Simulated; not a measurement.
**NaSbTe2: how the settings move a single-point run**

Aim: see which settings change the result for NaSbTe2, by how much, and at what cost. The cell is built on a prototype (ordering on rocksalt) and needn't be the phase found in nature.

Method: reference: DFT, PBE, plane waves, PAW.

4 further runs of the same task are left out: 3 for a known fault of the program, 1 that didn't finish.

**1. The starting structure**

It takes space group P4/mmm (No. 123, tetragonal). The conventional cell has a = 4.416 Å, b = 4.416 Å, c = 6.188 Å, α = 90.00°, β = 90.00°, γ = 90.00°. Around Na (site symmetry 4/mmm) lie 6 Te at 3.09 to 3.12 Å. Around Te (site symmetry 4/mmm) lie 2 Na at 3.09 Å and 4 Sb at 3.12 Å. Sb (site symmetry 4/mmm) is surrounded by 6 Te at 3.09 to 3.12 Å. Te (site symmetry 4/mmm) has 2 Sb at 3.09 Å and 4 Na at 3.12 Å as nearest neighbours.

As a file:

```
Na Te Sb
1.0
     4.41604    0.00000    0.00000
     0.00000    4.41604    0.00000
     0.00000    0.00000    6.18774
Na Te Sb
1 2 1
Cartesian
  0.0000 0.0000 0.0000
  0.0000 0.0000 3.0939
  2.2080 2.2080 0.0000
  2.2080 2.2080 3.0939
```

**2. Reference**

File input.yaml:

```yaml
crystal:
  lattice:
    - [4.4160375956, 0.0, 0.0]
    - [0.0, 4.4160375956, 0.0]
    - [0.0, 0.0, 6.1877449997]
  atoms:
    - { symbol: Na, position: [0.0, 0.0, 0.0] }
    - { symbol: Te, position: [0.0, 0.0, 0.5] }
    - { symbol: Sb, position: [0.5, 0.5, 0.5] }
    - { symbol: Te, position: [0.5, 0.5, 0.0] }
kpoints:
  mp_grid: { grid: [4, 4, 4] }
hamiltonian:
  xc: pbe
scf:
  occupations: { method: fermi_dirac, width: 0.02 }
  n_extra_bands: 5
output:
  forces: true
  stress: true
  eigenvalues: true
  write_density: true
  write_potential: true
  elf: true
  volumetric_format: npy
```

On the command line:

```
dft run input.yaml --threads 4 --pin off --max-ram 3686MiB --backend cpu --events-out ev --progress --plain --runs-dir out
```

The main lines of its log:

```text
[...]
Basis set: ecut = 420 eV, 2397 PW (Γ), exchange–correlation on 60×60×90 points (8 copies of the dense FFT grid, shifted against one another)
[...]
k-points: 18 of 64
[...]
SCF iter   1: F=—  HF=-21932.170335 eV  |F-HF|=—  |Δ(HF+E_count)|=         —  Δρ=2.59e-3  dr2=9.64e-3  ethr=1.77e-3  ⟨swp⟩=9.1  Hψ=2693  notcnv=0
preconditioner: auto → LDOS  [metal: Δε(μ)=0.037 eV  Ē_g=8.058 eV  σ=0.020 eV  W_gap=0.37  n_scr=28 (ndim 8)  ℏωp=14.3 eV  f_vac=0.010  D(μ)=2.59/eV (n_scr^D=14)  β→1.0]
SCF iter   2: F=—  HF=-21932.166130 eV  |F-HF|=—  |Δ(HF+E_count)|=   4.21e-3  Δρ=9.94e-4  dr2=1.51e-3  ethr=1.72e-5  ⟨swp⟩=2.9  Hψ=1258  notcnv=0  defer=13
[...]
SCF iter   6: F=—  HF=-21932.165606 eV  |F-HF|=—  |Δ(HF+E_count)|=   6.67e-7  Δρ=1.23e-5  dr2=2.81e-7  ethr=5.44e-9  ⟨swp⟩=2.0  Hψ=745  notcnv=0  defer=13
SCF iter   7: F=-21932.165606 eV  HF=-21932.165606 eV  |F-HF|=1.62e-8  |Δ(HF+E_count)|=   2.25e-7  Δρ=4.14e-6  dr2=2.24e-8  ethr=1.79e-10  ⟨swp⟩=13.3  Hψ=4392  notcnv=0
[...]
SCF converged after 7 iterations
Free energy (F): -21932.165606 eV
[...]
E sigma→0 (E₀):  -21932.163894 eV
[...]
Fermi energy:    7.345553 eV
[...]
  P = ⅓ Tr σ = 0.7322 GPa (7.322 kbar)
[...]
```

Run time: 3.5 s. Hardware: 4 threads of an Arm CPU, shared host; peak memory 0.45 GiB.

**3. Changing settings: occupations.method methfessel_paxton, occupations.width 0.2**

Edit input.yaml of step 2 so:

```diff
@@ -15,3 +15,3 @@
 scf:
-  occupations: { method: fermi_dirac, width: 0.02 }
+  occupations: { method: methfessel_paxton, width: 0.2 }
   n_extra_bands: 5
@@ -21,5 +21 @@
   eigenvalues: true
-  write_density: true
-  write_potential: true
-  elf: true
-  volumetric_format: npy
```

On the command line:

```
dft run input.yaml --threads 4 --pin off --max-ram 3686MiB --backend cpu --events-out ev --progress --plain --runs-dir out
```

The log of the run:

```text
Warning: RAYON_NUM_THREADS=4 ignored (pool sized by the plan → 4); use --threads N
scf.n_extra_bands = 5 over 28 filled bands (N_el = 56.0): the run solves 33 bands
Engine: dft, aarch64-unknown-linux-gnu
Pseudopotentials: kind: paw
Pseudopotential: Na, paw, valence charge 9, recommended cutoff 420 eV (normal), Na.paw
Pseudopotential: Te, paw, valence charge 16, recommended cutoff 420 eV (normal), Te.paw
Pseudopotential: Sb, paw, valence charge 15, recommended cutoff 420 eV (normal), Sb.paw
Functional definition: PBE
  parameter kappa = 0.804
  parameter beta = 0.06672455060314922
  exchange = pbe_x(kappa = kappa, mu = beta*pi^2/3)
  correlation = pbe_c(beta = beta)
Crystal: 4 atoms, lattice volume = 120.670 Å³
Basis set: ecut = 420 eV, 2397 PW (Γ), exchange–correlation on 60×60×90 points (8 copies of the dense FFT grid, shifted against one another)
Bands: 33, of which v1, the nominal top of the filled ones, is band 28 counted from 1 (27 counted from 0)
Symmetry: 16 space group operations
Space group: P4/mmm (ITA 123), of the structure as read, at distance tolerance 4.9e-5 Å
k-points: 18 of 64
Non-local potential: Na, projectors of the file, l = 0: 3, l = 1: 2, l = 2: 1
Non-local potential: Te, projectors of the file, l = 0: 2, l = 1: 2, l = 2: 2, l = 3: 2
Non-local potential: Sb, projectors of the file, l = 0: 2, l = 1: 2, l = 2: 2, l = 3: 2
PAW form: soft (Blöchl's): semilocal exchange-correlation on the pseudo side does not see the compensation charge
PAW one-centre angular grid: Na, 110 points (default); XC on 64 Gauss nodes
PAW one-centre angular grid: Te, 590 points (default); XC on 64 Gauss nodes
PAW one-centre angular grid: Sb, 590 points (default); XC on 64 Gauss nodes
Initial density: superposition of atomic densities (neutral atoms: chi_scale 0, normalization atom), corrected by the library's trained network
Initial wavefunctions: pseudopotential atomic-orbital guess
Functional: x = pbe(κ = 0.804, μ = 0.2195149727645171), c = pbe(β = 0.06672455060314922)
SCF iter   1: F=—  HF=-21932.167874 eV  |F-HF|=—  |Δ(HF+E_count)|=         —  Δρ=2.68e-3  dr2=8.76e-3  ethr=1.77e-3  ⟨swp⟩=6.9  Hψ=2447  notcnv=0
preconditioner: auto → LDOS  [metal: Δε(μ)=0.017 eV  Ē_g=8.046 eV  σ=0.200 eV  W_gap=0.07  n_scr=28 (ndim 8)  ℏωp=14.3 eV  f_vac=0.010  D(μ)=2.93/eV (n_scr^D=20)  β→1.0]
SCF iter   2: F=—  HF=-21932.163833 eV  |F-HF|=—  |Δ(HF+E_count)|=   4.04e-3  S|Δr|=    0.00e0  Δρ=9.35e-4  dr2=1.56e-3  ethr=1.56e-5  ⟨swp⟩=2.0  Hψ=1138  notcnv=0
preconditioner: auto → Kerker (q_TF=auto, 2.401 Å⁻¹)  [metal: Δε(μ)=0.027 eV  Ē_g=8.055 eV  σ=0.200 eV  W_gap=0.12  n_scr=28 (ndim 8)  ℏωp=14.3 eV  f_vac=0.006  D(μ)=2.95/eV (n_scr^D=20)  β→0.5]
SCF iter   3: F=—  HF=-21932.163411 eV  |F-HF|=—  |Δ(HF+E_count)|=   4.22e-4  S|Δr|=    0.00e0  Δρ=3.19e-4  dr2=2.14e-4  ethr=2.79e-6  ⟨swp⟩=2.0  Hψ=981  notcnv=0
SCF iter   4: F=—  HF=-21932.163419 eV  |F-HF|=—  |Δ(HF+E_count)|=   8.11e-6  S|Δr|=    0.00e0  Δρ=1.02e-4  dr2=2.40e-5  ethr=3.82e-7  ⟨swp⟩=2.0  Hψ=892  notcnv=0
SCF iter   5: F=—  HF=-21932.163318 eV  |F-HF|=—  |Δ(HF+E_count)|=   1.01e-4  S|Δr|=    0.00e0  Δρ=3.87e-5  dr2=3.26e-6  ethr=4.29e-8  ⟨swp⟩=2.0  Hψ=1074  notcnv=0
SCF iter   6: F=—  HF=-21932.163318 eV  |F-HF|=—  |Δ(HF+E_count)|=   1.83e-7  S|Δr|=    0.00e0  Δρ=1.60e-5  dr2=6.39e-7  ethr=5.83e-9  ⟨swp⟩=2.1  Hψ=890  notcnv=0
SCF iter   7: F=-21932.163318 eV  HF=-21932.163318 eV  |F-HF|=1.11e-8  |Δ(HF+E_count)|=   3.55e-7  S|Δr|=    0.00e0  Δρ=4.96e-6  dr2=5.76e-8  ethr=1.79e-10  ⟨swp⟩=6.4  Hψ=2762  notcnv=0
SCF 1 converged in 7 iterations: F = -21932.163318 eV  dr2 = 5.76e-8
SCF converged after 7 iterations
Stability not checked: this state was not tested for a lower state beside it, because cold or Methfessel-Paxton smearing, or corrected tetrahedra, fill the levels in a way that the test cannot read (fill_not_monotonic; see scf.lower_state_search)
Free energy (F): -21932.163318 eV
Harris-Foulkes:  -21932.163318 eV  (|F-HF|=1.11e-8)
Internal energy: -21932.161790 eV  (E = F + TS)
E sigma→0 (E₀):  -21932.162936 eV
Entropy (-TS):   -0.001529 eV (-0.382 meV/atom)
Fermi energy:    7.332624 eV
--- Per-component energies (eV) ---
  E_band       = -924.578899
  E_kinetic    = 687.850971
  E_local      = -5441.479129  (includes V_loc(G=0)·N_el)
  E_nonlocal   = -143.587072
  E_hartree    = 2809.874464
  E_xc         = -425.886749
  E_vxc        = -354.400765  (∫ρ·V_xc dr)
  E_paw        = -14162.380539  (= ΣΔE_a)
  E_vpaw       = -1292.704644  (= ΣTr[D̂ρ^β])
  E_aug_tail   = -0.000401  (compensation charges beyond the density's cutoff)
  E_ewald      = -5256.553335
  E_smearing   = -0.001529  (= −TS)
  E_closure    = -0.000000  (closes the sum)
  Σ components = -21932.163318   (vs F -21932.163318, Δ=0.00e0)
--- Forces (eV/Å), atoms counted from 1 ---
  atom   1  Na    -0.00000000     0.00000000     0.00000000
  atom   2  Te    -0.00000000     0.00000000     0.00000000
  atom   3  Sb     0.00000000    -0.00000000     0.00000000
  atom   4  Te     0.00000000     0.00000000     0.00000000
  max |Σ_I F_I| component: 2.73e-29 eV/Å
--- Stress (GPa, compression-positive) ---
        0.624886       0.000000       0.000000
        0.000000       0.624886       0.000000
        0.000000       0.000000       1.012443
  P = ⅓ Tr σ = 0.7541 GPa (7.541 kbar)
--- Band table (eV; the first three rows and the last of 18) ---
  k-point 0: bands = ["-43.7254", "-29.1547", "-29.1526", "-28.9975", "-28.9975", "-28.9541", "-28.3763", "-28.3272", "-28.3272", "-28.2109", "-28.2033", "-21.9695", "-21.9667", "-21.9597", "-21.9567", "-21.9567", "-15.6638", "-15.6445", "-15.6445", "-4.7786", "-2.4934", "0.5510", "2.8811", "4.2665", "4.2665", "6.8027", "7.3635", "7.3635", "10.4575", "10.9513", "10.9513", "11.0315", "12.0772"]
  k-point 1: bands = ["-43.7254", "-29.1547", "-29.1526", "-28.9975", "-28.9975", "-28.9542", "-28.3761", "-28.3272", "-28.3272", "-28.2109", "-28.2033", "-21.9695", "-21.9667", "-21.9601", "-21.9568", "-21.9568", "-15.6638", "-15.6445", "-15.6445", "-4.6838", "-2.6769", "0.2359", "3.8630", "4.3249", "4.3249", "6.6442", "7.1818", "7.1818", "10.1240", "10.6005", "10.8810", "10.8810", "11.7666"]
  k-point 2: bands = ["-43.7254", "-29.1547", "-29.1526", "-28.9975", "-28.9975", "-28.9542", "-28.3759", "-28.3272", "-28.3272", "-28.2109", "-28.2033", "-21.9695", "-21.9667", "-21.9604", "-21.9568", "-21.9568", "-15.6639", "-15.6444", "-15.6444", "-4.5706", "-2.8819", "0.0474", "4.3884", "4.3884", "4.9632", "6.7900", "7.0039", "7.0039", "8.1942", "10.7972", "10.8361", "10.8361", "12.3985"]
  k-point 17: bands = ["-43.7253", "-29.1550", "-29.1509", "-28.9977", "-28.9977", "-28.9536", "-28.3754", "-28.3274", "-28.3274", "-28.2112", "-28.2018", "-21.9707", "-21.9652", "-21.9580", "-21.9574", "-21.9574", "-15.6632", "-15.6480", "-15.6480", "-2.9690", "-2.4343", "-1.6509", "2.5993", "2.5993", "5.4342", "5.4342", "5.7219", "7.3418", "7.6556", "12.4647", "12.4647", "12.9131", "13.2936"]
```

Wall time 2.6 s (4 threads of an Arm CPU, shared host); peak memory 0.45 GiB.

Changing the smearing hardly moves the energy: +0.2 meV/atom.

**4. Changed: xc lda**

Edit input.yaml of step 2 so:

```diff
@@ -13,3 +13,3 @@
 hamiltonian:
-  xc: pbe
+  xc: lda
 scf:
@@ -21,5 +21 @@
   eigenvalues: true
-  write_density: true
-  write_potential: true
-  elf: true
-  volumetric_format: npy
```

On the command line:

```
dft run input.yaml --threads 4 --pin off --max-ram 3686MiB --backend cpu --events-out ev --progress --plain --runs-dir out
```

The log of the run:

```text
Warning: RAYON_NUM_THREADS=4 ignored (pool sized by the plan → 4); use --threads N
scf.n_extra_bands = 5 over 28 filled bands (N_el = 56.0): the run solves 33 bands
Engine: dft, aarch64-unknown-linux-gnu
Pseudopotentials: kind: paw
Pseudopotential: Na, paw, valence charge 9, recommended cutoff 420 eV (normal), Na.paw
Pseudopotential: Te, paw, valence charge 16, recommended cutoff 420 eV (normal), Te.paw
Pseudopotential: Sb, paw, valence charge 15, recommended cutoff 420 eV (normal), Sb.paw
Functional definition: SPW92
  exchange = slater_x
  correlation = pw_c
Crystal: 4 atoms, lattice volume = 120.670 Å³
Basis set: ecut = 420 eV, 2397 PW (Γ)
Bands: 33, of which v1, the nominal top of the filled ones, is band 28 counted from 1 (27 counted from 0)
Symmetry: 16 space group operations
Space group: P4/mmm (ITA 123), of the structure as read, at distance tolerance 4.9e-5 Å
k-points: 18 of 64
Non-local potential: Na, projectors of the file, l = 0: 3, l = 1: 2, l = 2: 1
Non-local potential: Te, projectors of the file, l = 0: 2, l = 1: 2, l = 2: 2, l = 3: 2
Non-local potential: Sb, projectors of the file, l = 0: 2, l = 1: 2, l = 2: 2, l = 3: 2
PAW form: soft (Blöchl's): semilocal exchange-correlation on the pseudo side does not see the compensation charge
PAW frozen core: Na, regenerated for the run's functional, and the local potential with it (the file was generated under x = pbe(κ = 0.804, μ = 0.2195149727645171), c = pbe(β = 0.06672455060314922))
PAW frozen core: Te, regenerated for the run's functional, and the local potential with it (the file was generated under x = pbe(κ = 0.804, μ = 0.2195149727645171), c = pbe(β = 0.06672455060314922))
PAW frozen core: Sb, regenerated for the run's functional, and the local potential with it (the file was generated under x = pbe(κ = 0.804, μ = 0.2195149727645171), c = pbe(β = 0.06672455060314922))
PAW one-centre angular grid: Na, 110 points (default); XC on 64 Gauss nodes
PAW one-centre angular grid: Te, 590 points (default); XC on 64 Gauss nodes
PAW one-centre angular grid: Sb, 590 points (default); XC on 64 Gauss nodes
Initial density: superposition of atomic densities (neutral atoms: chi_scale 0, normalization atom), corrected by the library's trained network
Initial wavefunctions: pseudopotential atomic-orbital guess
Functional: x = slater, c = lda
SCF iter   1: F=—  HF=-21458.154931 eV  |F-HF|=—  |Δ(HF+E_count)|=         —  Δρ=6.26e-3  dr2=3.39e-2  ethr=1.77e-3  ⟨swp⟩=8.5  Hψ=2673  notcnv=0
preconditioner: auto → LDOS  [insulator: Δε(μ)=0.065 eV  Ē_g=8.019 eV  σ=0.020 eV  W_gap=0.65  n_scr=28 (ndim 8)  ℏωp=14.3 eV  f_vac=0.010  D(μ)=3.43/eV (n_scr^D=28)  ε∞_Penn≈4.2  β→1.0]
SCF iter   2: F=—  HF=-21458.142420 eV  |F-HF|=—  |Δ(HF+E_count)|=   1.25e-2  Δρ=2.82e-3  dr2=8.51e-3  ethr=6.05e-5  ⟨swp⟩=2.9  Hψ=1366  notcnv=0  defer=12
preconditioner: auto → Resta (q_TF=auto, 2.401 Å⁻¹)  ε∞=4.2  [insulator: Δε(μ)=0.089 eV  Ē_g=8.014 eV  σ=0.020 eV  W_gap=0.59  n_scr=28 (ndim 8)  ℏωp=14.3 eV  f_vac=0.005  D(μ)=3.69/eV (n_scr^D=28)  ε∞_Penn≈4.2  β→0.5]
SCF iter   3: F=—  HF=-21458.139034 eV  |F-HF|=—  |Δ(HF+E_count)|=   3.39e-3  Δρ=7.14e-4  dr2=1.44e-3  ethr=1.52e-5  ⟨swp⟩=2.7  Hψ=1178  notcnv=0  defer=12
SCF iter   4: F=—  HF=-21458.138794 eV  |F-HF|=—  |Δ(HF+E_count)|=   2.40e-4  Δρ=2.98e-4  dr2=1.16e-4  ethr=2.56e-6  ⟨swp⟩=2.0  Hψ=628  notcnv=0  defer=12
SCF iter   5: F=—  HF=-21458.138786 eV  |F-HF|=—  |Δ(HF+E_count)|=   8.78e-6  Δρ=5.81e-5  dr2=6.91e-6  ethr=2.07e-7  ⟨swp⟩=2.0  Hψ=689  notcnv=0  defer=12
SCF iter   6: F=—  HF=-21458.138784 eV  |F-HF|=—  |Δ(HF+E_count)|=   1.23e-6  Δρ=1.10e-5  dr2=1.86e-7  ethr=1.23e-8  ⟨swp⟩=2.1  Hψ=793  notcnv=0  defer=12
SCF iter   7: F=-21458.138784 eV  HF=-21458.138784 eV  |F-HF|=2.84e-8  |Δ(HF+E_count)|=   2.55e-8  Δρ=3.66e-6  dr2=3.80e-8  ethr=1.79e-10  ⟨swp⟩=8.9  Hψ=2498  notcnv=0
SCF 1 converged in 7 iterations: F = -21458.138784 eV  dr2 = 3.80e-8
SCF converged after 7 iterations
Free energy (F): -21458.138784 eV
Harris-Foulkes:  -21458.138784 eV  (|F-HF|=2.84e-8)
Internal energy: -21458.134688 eV  (E = F + TS)
E sigma→0 (E₀):  -21458.136736 eV
Entropy (-TS):   -0.004096 eV (-1.024 meV/atom)
Fermi energy:    7.039141 eV
--- Per-component energies (eV) ---
  E_band       = -937.422074
  E_kinetic    = 691.228774
  E_local      = -5461.774959  (includes V_loc(G=0)·N_el)
  E_nonlocal   = -127.053958
  E_hartree    = 2807.843193
  E_xc         = -423.394289
  E_vxc        = -356.240127  (∫ρ·V_xc dr)
  E_paw        = -13690.486741  (= ΣΔE_a)
  E_vpaw       = -1299.271401  (= ΣTr[D̂ρ^β])
  E_aug_tail   = -0.000409  (compensation charges beyond the density's cutoff)
  E_ewald      = -5256.553335
  E_core_change = 2.057036  (= ΣΔE_core)
  E_smearing   = -0.004096  (= −TS)
  E_closure    = 0.000000  (closes the sum)
  Σ components = -21458.138784   (vs F -21458.138784, Δ=0.00e0)
--- Forces (eV/Å), atoms counted from 1 ---
  atom   1  Na    -0.00000000    -0.00000000     0.00000000
  atom   2  Te     0.00000000     0.00000000     0.00000000
  atom   3  Sb     0.00000000     0.00000000     0.00000000
  atom   4  Te     0.00000000     0.00000000     0.00000000
  max |Σ_I F_I| component: 1.21e-28 eV/Å
--- Stress (GPa, compression-positive) ---
       -2.569723       0.000000       0.000000
        0.000000      -2.569723       0.000000
        0.000000       0.000000      -2.207294
  P = ⅓ Tr σ = -2.4489 GPa (-24.489 kbar)
--- Band table (eV; the first three rows and the last of 18) ---
  k-point 0: bands = ["-43.4195", "-29.3630", "-29.3588", "-29.2116", "-29.2116", "-29.1722", "-28.5859", "-28.5371", "-28.5371", "-28.4263", "-28.4186", "-22.1279", "-22.1273", "-22.1139", "-22.1090", "-22.1090", "-15.9495", "-15.9293", "-15.9293", "-5.1426", "-2.8749", "0.1066", "2.5867", "3.9697", "3.9697", "6.5106", "7.0776", "7.0776", "10.1518", "10.5314", "10.5806", "10.5806", "11.6969"]
  k-point 1: bands = ["-43.4195", "-29.3630", "-29.3588", "-29.2116", "-29.2116", "-29.1722", "-28.5857", "-28.5371", "-28.5371", "-28.4262", "-28.4186", "-22.1279", "-22.1273", "-22.1143", "-22.1091", "-22.1091", "-15.9496", "-15.9293", "-15.9293", "-5.0491", "-3.0516", "-0.1958", "3.5494", "4.0276", "4.0276", "6.3377", "6.8966", "6.8966", "9.7756", "10.2990", "10.5138", "10.5138", "11.2832"]
  k-point 2: bands = ["-43.4195", "-29.3630", "-29.3588", "-29.2116", "-29.2116", "-29.1722", "-28.5855", "-28.5371", "-28.5371", "-28.4262", "-28.4186", "-22.1279", "-22.1273", "-22.1146", "-22.1091", "-22.1091", "-15.9496", "-15.9293", "-15.9293", "-4.9376", "-3.2501", "-0.3819", "4.0906", "4.0906", "4.6417", "6.4726", "6.7194", "6.7194", "7.8567", "10.4708", "10.4708", "10.5045", "12.0532"]
  k-point 17: bands = ["-43.4194", "-29.3634", "-29.3571", "-29.2118", "-29.2118", "-29.1716", "-28.5850", "-28.5373", "-28.5373", "-28.4266", "-28.4171", "-22.1320", "-22.1229", "-22.1121", "-22.1097", "-22.1097", "-15.9489", "-15.9330", "-15.9330", "-3.3610", "-2.8086", "-2.0427", "2.3021", "2.3021", "5.1359", "5.1359", "5.4118", "7.0349", "7.3154", "12.0797", "12.0797", "12.4818", "12.9892"]
```

It took 2.5 s on 4 threads of an Arm CPU, shared host; peak memory 0.43 GiB.

Total energies don't compare across a change of functional; the pressure goes from 0.7 to -2.4 GPa. At this fixed cell a lower pressure means that this functional prefers a smaller volume than the reference.

[end of part 1 of 2]
